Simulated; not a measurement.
AlB3P4 as one 8-atom ordering on the zincblende lattice, 8 atoms and 32 valence electrons in a cell of about 110 Å³, was run 7 times in a PAW code, each time on 4 threads of Arm Neoverse V2, with other jobs on the host. The times are single readings and vary with the host's load.

```csv
run,k mesh,irreducible k,cutoff (eV),plane waves,bands,SCF iterations,wall time,peak host memory (GiB)
"relaxation, PBE",8×8×8,59,420,2107,24,55,40 s,0.49
"relaxation, r2SCAN",8×8×8,59,500,2817,24,24,32 s,0.79
"bands, PBE",8×8×8,59,420,2107,22,7,8.2 s,0.44
"single point, r2SCAN",8×8×8,59,500,2817,22,7,11 s,0.76
"single point, HSE06",4×4×4,13,420,2107,22,14,66 s,1.6
"field response, r2SCAN",6×6×6,112,500,2817,24,13,2.6 min,2.8
"single point, PBE0",4×4×4,13,420,2107,22,15,66 s,1.6
```

The slowest run (field response, r2SCAN) took about 19 times as long as the quickest (bands, PBE).
